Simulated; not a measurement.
A crystal relaxed with r2SCAN has space group I-4m2 (No. 119) and a = 4.109 Å, c = 17.482 Å.

| atom | site | x | y | z |
| --- | --- | --- | --- | --- |
| Al | 4e | 0.5000 | 0.5000 | 0.3295 |
| As | 2d | 0.5000 | 0.0000 | 0.2500 |
| As | 4f | 0.0000 | 0.5000 | 0.0925 |
| Xx | 2b | 0.5000 | 0.5000 | 0.0000 |

The r2SCAN gap is direct at Γ: 1.58 eV. With HSE06 the gap is 1.85 eV and direct, at Γ. PBE gives a direct gap of 1.04 eV at Γ. Meshes: r2SCAN 8×8×8, HSE06 6×6×6, PBE 8×8×8.

Task: Which element is Xx?
A. B
B. Tl
C. In
D. Ga

Result: C. Xx is In: Al₂InAs₃ as one 6-atom ordering (I-4m2) on the zincblende lattice. Around Al lie 4 As at 2.47–2.48 Å; around As lie 4 Al at 2.48 Å; around As lie 2 Al at 2.47 Å and 2 In at 2.61 Å; around In lie 4 As at 2.61 Å.

These are computed values for a spin-unpolarised cell that may be hypothetical; none is a measurement.

Spin-orbit coupling is left out, which matters wherever the heavy atoms make up the band edges.

Cost: 6 timed runs behind this (inputs of 6 atoms) needed 15 s to 7.9 min of wall time each (median 49 s), on 4 threads of Arm Neoverse V2. For example: PBE band structure, 15 s; HSE06 single point, 7.4 min. This isn't a like-for-like benchmark. The hosts were shared with other jobs. The program was a development build.
